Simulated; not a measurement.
# Is this SiO2 structure stable?

It was reached by relaxing an invented guess, and it needn't be the stable form of this composition.

These are results of DFT PBE+D3(BJ), scalar-relativistic, plane waves, PAW, not measurements. Settings of the last relaxation (6-atom cell): 420 eV, 8×8×6 k points, Gaussian smearing of 0.02 eV, no spin polarisation.

Space group Cmcm (No. 63). a = 2.884 Å, b = 11.541 Å, c = 3.561 Å, α = 90.00°, β = 90.00°, γ = 90.00°
| atom | site | symmetry | x | y | z |
| --- | --- | --- | --- | --- | --- |
| Si | 4c | m2m | 0.5000 | 0.5923 | 0.7500 |
| O | 4c | m2m | 0.5000 | 0.5582 | 0.2500 |
| O | 4c | m2m | 0.0000 | 0.6613 | 0.7500 |

Formation energies are uncorrected and refer to the elements' standard structures at the same level (O₂ as a molecule).

Question: These tests were run: energy against the elements; random kick, then relaxation without symmetry; phonons at Γ; elastic tensor. What do they show?

Answer:

| test | result |
| --- | --- |
| energy against the elements | −2.589 eV/atom |
| random kick, then relaxation without symmetry | returns |
| phonons at Γ | lowest optical mode 138 cm⁻¹ |
| elastic tensor | least eigenvalue 27 GPa |

It fails none of these tests. Whether a mixture of other phases lies lower isn't tested here. Phonons away from Γ weren't computed.

The kick test ran on a coarse mesh. The run for the phonons used an 8×8×6 k mesh. The run for the elastic tensor used an 8×8×6 k mesh.

Wall time of the runs, where recorded: PBE+D3(BJ) single point (2 runs, 6 atoms), 3.7 to 15 s each; PBE+D3(BJ) cell relaxation (3 runs, 6 atoms), 7.9 to 80 s each; PBE+D3(BJ) phonon run, 7.1 min; PBE+D3(BJ) elastic-constant run (6 atoms), 7.7 min. They ran on one thread of Intel Xeon Platinum 8259CL (Skylake/Cascade Lake). Each time covers all that its run computed. The hosts were shared, and the program was a development build.
